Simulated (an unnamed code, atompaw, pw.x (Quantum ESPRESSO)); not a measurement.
**From atom to crystal: PAW (atompaw) potential for Ca**

- Element: calcium
- Generator: atompaw 4.2.0.5
- Type: PAW
- Functional: PBE
- Relativity: scalar-relativistic
- Frozen core: [Ne]
- Valence charge: 10
- Reference configuration: 3s2 3p6 3d0 4s1.5 4p0.5
- Partial waves: 3s (bound): rc 1.60 bohr; 4s (bound): rc 1.70 bohr; 3p (bound): rc 1.65 bohr; 4p (bound): rc 2.70 bohr; 3d (bound, empty): rc 2.70 bohr; 3d channel at 0.1 Ry: rc 2.70 bohr
- Local potential: troulliermartins scheme with l = 3 at 0 Ry, radius 2.65 bohr
- Core correction: smooth core density matched at 2.50 bohr
- Augmentation charge: sinc compensation charge, radius 2.70 bohr; PAW radius 2.70 bohr; waves and projectors: custom rrkj gramschmidtortho

Atomic tests: cutoffs needed: 30 Ry and 50 Ry (the cutoffs (Ry, on a coarse ladder) from which the occupation-weighted sum of valence levels, in a spherical-Bessel basis at the reference potential, stays within 10 and 1 mRy of its value at 400 Ry); ghost test: no extra level below or beside the all-electron valence levels (s, p, d, f tested) (spherical-Bessel basis up to 400 Ry, 20 bohr box); lowest eigenvalue of the overlap operator: 0.35 (s channel).

Crystal test: bcc Ca in pw.x 7.5, no spin, 11³ k-points, Fermi–Dirac smearing 0.01 Ry, cutoffs 60/600 Ry. The lattice is a test structure that the element need not adopt, and mesh and smearing are coarse.

pw.x input:

```
&control
  calculation='scf', prefix='x', pseudo_dir='./', outdir='./tmp', tstress=.true., disk_io='none'
/
&system
  ibrav=0, nat=1, ntyp=1, ecutwfc=60, ecutrho=600, nbnd=12,
  occupations='smearing', smearing='fd', degauss=0.01
/
&electrons
  conv_thr=1e-09, mixing_beta=0.4, electron_maxstep=70
/
ATOMIC_SPECIES
Ca 1.0 Ca.UPF
CELL_PARAMETERS angstrom
  -2.19291800 2.19291800 2.19291800
  2.19291800 -2.19291800 2.19291800
  2.19291800 2.19291800 -2.19291800
ATOMIC_POSITIONS crystal
Ca 0.0000 0.0000 0.0000
K_POINTS automatic
11 11 11 0 0 0
```

```bash
pw.x < Ca.scf.in > Ca.scf.out
```

Problem. How does the run end?

Solution. It converges; the pressure is -0.03 GPa against 0.00 GPa from all-electron LAPW.  The log shows:

```
     Exchange-correlation= SLA PW PBX PBC
     number of k points=    56  Fermi-Dirac smearing, width (Ry)=  0.0100
     iteration #  1     ecut=    60.00 Ry     beta= 0.40
     total energy              =    -133.52126538 Ry
     estimated scf accuracy    <       0.00785894 Ry
     iteration #  2     ecut=    60.00 Ry     beta= 0.40
     total energy              =    -133.52175148 Ry
     estimated scf accuracy    <       0.00085245 Ry
     iteration #  3     ecut=    60.00 Ry     beta= 0.40
     total energy              =    -133.52302828 Ry
     estimated scf accuracy    <       0.00015986 Ry
     iteration #  4     ecut=    60.00 Ry     beta= 0.40
     total energy              =    -133.52301170 Ry
     estimated scf accuracy    <       0.00010916 Ry
     [... 5 iterations left out ...]
     iteration # 10     ecut=    60.00 Ry     beta= 0.40
     total energy              =    -133.52304420 Ry
     estimated scf accuracy    <       0.00000005 Ry
     iteration # 11     ecut=    60.00 Ry     beta= 0.40
     total energy              =    -133.52304421 Ry
     estimated scf accuracy    <       0.00000003 Ry
     iteration # 12     ecut=    60.00 Ry     beta= 0.40
     total energy              =    -133.52304419 Ry
     estimated scf accuracy    <       0.00000007 Ry
     iteration # 13     ecut=    60.00 Ry     beta= 0.40
     the Fermi energy is     4.7209 ev
!    total energy              =    -133.52304420 Ry
     estimated scf accuracy    <          3.8E-10 Ry
     smearing contrib. (-TS)   =      -0.00624096 Ry
     The total energy is F=E-TS. E is the sum of the following terms:
     one-electron contribution =     -37.27411650 Ry
     hartree contribution      =      23.20548918 Ry
     xc contribution           =     -10.67051888 Ry
     ewald contribution        =     -43.90951706 Ry
     one-center paw contrib.   =     -64.86813998 Ry
     convergence has been achieved in  13 iterations
          total   stress  (Ry/bohr**3)                   (kbar)     P=       -0.26
     Message from routine punch:
     Nothing written, as per user request (disk_io='none')
```

Run time: one of the runs behind this, made with atompaw, took 3.7 s on one thread of AMD EPYC 9R45. Launch command: `atompaw < Ca.input > Ca.log`. The machine was shared with other jobs, which can slow a run.
